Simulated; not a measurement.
Stackings of close-packed layers of AlAs (tetrahedral net, letters for double layers), each relaxed to a stress under 0.05 GPa; h and k mark layers whose two neighbours have the same or different letters; energies count from the stacking AB (P6_3mc).

Method: DFT PBE, scalar-relativistic, plane waves, PAW.

Cutoff 420 eV, Gaussian smearing of 0.02 eV, energies at zero smearing, symmetry of each start kept, no spin polarisation.

```csv
start,atoms,k mesh,excess energy (meV/atom),spacing of like layers (Å),a (Å),gap on the mesh (eV)
ABC (kkk),6,12×12×3,-5.5,3.307,4.051,1.50
ABCBCAB (hkhhkkh),14,12×12×2,-2.6,3.315,4.045,1.61
ABCABABC (kkkkhhkk),16,12×12×1,-4.2,3.311,4.048,1.61
ABCABACAC (kkkkhkhhh),18,12×12×1,-3.2,3.313,4.046,1.61
ABCBACBAC (kkhkkkkkh),18,12×12×1,-4.5,3.310,4.049,1.62
```

An odd mesh misses points on the zone edge, so a gap read on it can be too wide.

Cost: 6 timed runs behind this (PBE cell relaxation; inputs of 4 to 18 atoms) took 37 s to 14 min of wall time each (median 11 min), on one thread of Arm Neoverse N1 or Intel Xeon Platinum 8488C (Sapphire Rapids). The hosts were shared, and the program was a development build.
